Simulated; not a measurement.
H started midway between two neighbours in rocksalt SrO, 65 atoms, charge +1

All numbers come from an electronic-structure code (PAW, plane waves, no spin–orbit coupling) at the single k point (¼, ¼, ¼) without its symmetry partners. The atoms were relaxed with PBEsol in a fixed cell; other functionals are single points on those atoms unless said otherwise. The valence top and gap of the host come from its small cell on a dense mesh, with the band extrema sought between the mesh points, lined up by the mean potential, PBEsol gap 3.20 eV, HSE06 gap 4.79 eV. The charge correction uses an assumed dielectric constant of 14.5.

Cell: a = 10.245 Å, b = 10.245 Å, c = 10.245 Å, α = 90.00°, β = 90.00°, γ = 90.00°.

Nearest atoms after relaxation, from the placed atom (for vacancies from the middle of the vacant sites): O at 0.97 Å, Sr at 2.34 Å, Sr at 2.34 Å, Sr at 2.35 Å, O at 2.77 Å, O at 2.78 Å, O at 2.80 Å, Sr at 3.29 Å.

Chemical potentials μ are those of reference phases of the elements at zero temperature by the same functional (the usual solids, diamond for C, grey Sn, and the molecules H2, N2, O2, F2, Cl2, Br2 and S8).

```tsv
functional	E(defect) − E(host) − Σ nμ + q·E_VBM (eV)	monopole (eV)	alignment (eV)	formation energy at E_F = VBM (eV)	moment (μB)	wall time, shared host
PBEsol	-1.36	0.14	-0.08	-1.30	0 (no spin)	3.3 min on 7 threads of Neoverse-V2 (relaxation)
```

(1) Estimate the formation energy and moment that HSE06 gives on these atoms.

(2) How does the monopole term follow by hand for this cubic cell?

HSE06 one-electron levels near the gap (the ten most localised at most), from the host's valence top, not corrected for the charge's images:

```tsv
level (eV)	spin	filling	atoms sharing it	element of the atom with most weight
-0.23	both	2.00	17.0	O
-0.20	both	2.00	24.5	spread
-0.20	both	2.00	24.8	spread
-0.14	both	2.00	23.8	spread
-0.13	both	2.00	22.0	spread
-0.13	both	2.00	22.2	spread
-0.13	both	2.00	22.9	spread
-0.08	both	2.00	22.7	spread
-0.06	both	2.00	22.5	spread
-0.06	both	2.00	22.7	spread
```

All elements are taken at their own reference at once; growth conditions shift these energies, within the limits that competing phases set.

One k point and a cell of this size can leave errors of several tenths of an eV in such numbers.

## Answers

(1) -2.18 eV at E_F = VBM (-2.25 eV before the monopole term 0.14 eV and the alignment -0.07 eV), moment 0 (no spin).

(2) q²·α·e²/(4πε₀)/(2εL) with the Madelung constant α = 2.837 and e²/4πε₀ = 14.40 eV·Å: 1 × 2.837 × 14.40 / (2 × 14.5 × 10.245) = 0.14 eV.
